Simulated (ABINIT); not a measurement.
A calculation with ABINIT 10.8.3 (patched build) of BAs (native input, structure typed inline):

Contents of run.abi:

```
pp_dirpath "./"
pseudos "B.GGA_PBE-JTH.xml, As.GGA_PBE-JTH.xml"

acell 3.23586704 3.23586704 3.23586704 Angstrom
rprim
     1.0000000000     0.0000000000     0.0000000000
     0.0000000000     1.0000000000     0.0000000000
     0.0000000000     0.0000000000     1.0000000000
ntypat 2
znucl 5 33
natom 2
typat 1 2
xcart
     0.0000000000     0.0000000000     0.0000000000
     1.6179335200     1.6179335200     1.6179335200 Angstrom

ecut 408.170794 eV
pawecutdg 30.0
pawxcdev 0

kptopt 1
ngkpt 8 8 8
nshiftk 1
shiftk 0.0 0.0 0.0

ixc 11

nband 13
occopt 3
tsmear 0.05 eV

nstep 100
tolvrs 1.0e-9

iomode 3
prtwf 0
prteig 0
prtebands 0
prtden 1
prtvha 1
prtvclmb 1
prtpot 1
```

Potentials or basis: JTH PAW PBE v2.0.

Run with:

```sh
$ abinit run.abi > log 2>&1
```

The cell was built by a generator and needn't be a form met in nature.

Task: Write the same calculation in another form: ASE script, structure typed inline.

Result: As run:

The input run.py:

```python
import json, os
import numpy as np
from ase.units import GPa
from ase.calculators.abinit import Abinit, AbinitProfile
from ase import Atoms

atoms = Atoms(['B', 'As'],
              cell=[[3.23586704, 0.0, 0.0], [0.0, 3.23586704, 0.0], [0.0, 0.0, 3.23586704]],
              scaled_positions=[[0.0, 0.0, 0.0], [0.5, 0.5, 0.5]],
              pbc=True)

profile = AbinitProfile(command='abinit', pp_paths=[os.path.abspath('pseudos')])
params = dict(
    pps='pawxml', xc='PBE',
    ecut=408.1708,
    pawecutdg=816.3416,
    pawxcdev=0,
    kptopt=1,
    ngkpt=[8, 8, 8],
    nshiftk=1,
    shiftk=[0.0, 0.0, 0.0],
    ixc=11,
    nband=13,
    occopt=3,
    tsmear=0.05,
    nstep=100,
    tolvrs=1e-09,
    prtwf=0,
    prtden=0,
)

atoms.calc = Abinit(profile=profile, directory='run', **params)
energy = atoms.get_potential_energy()
forces = atoms.get_forces()
stress = atoms.get_stress()
print(f'energy {energy:.6f} eV')
print('forces (eV/A)')
print(np.round(forces, 5))
print('stress (GPa, Voigt, tension positive)', np.round(stress / GPa, 4))
json.dump(dict(energy=energy, forces=forces.tolist(), stress=stress.tolist(), cell=atoms.cell.tolist(), frac=atoms.get_scaled_positions(wrap=False).tolist()), open('results.json', 'w'))
```

Potentials or basis: JTH PAW PBE v2.0.

The run is started by

```console
$ python run.py
```

Both were run:

|  | native input, structure typed inline | ASE script, structure typed inline |
| --- | --- | --- |
| Pressure | -14.8 GPa | -14.8 GPa |
| Band gap on the k mesh | none (metal or under the smearing width) | none (metal or under the smearing width) |
| Valence electrons inside the program's atomic spheres | B 1.31; As 12.41 | B 1.31; As 12.41 |

Keys that steer only the numerical path or the files written may differ.

Time and hardware: of two timed runs behind this (PBE single point; inputs of 2 atoms), the shorter needed 9.3 s of wall time and the longer 9.9 s, on one thread of Arm Neoverse V1. The hosts were shared with other jobs, which can slow a run.
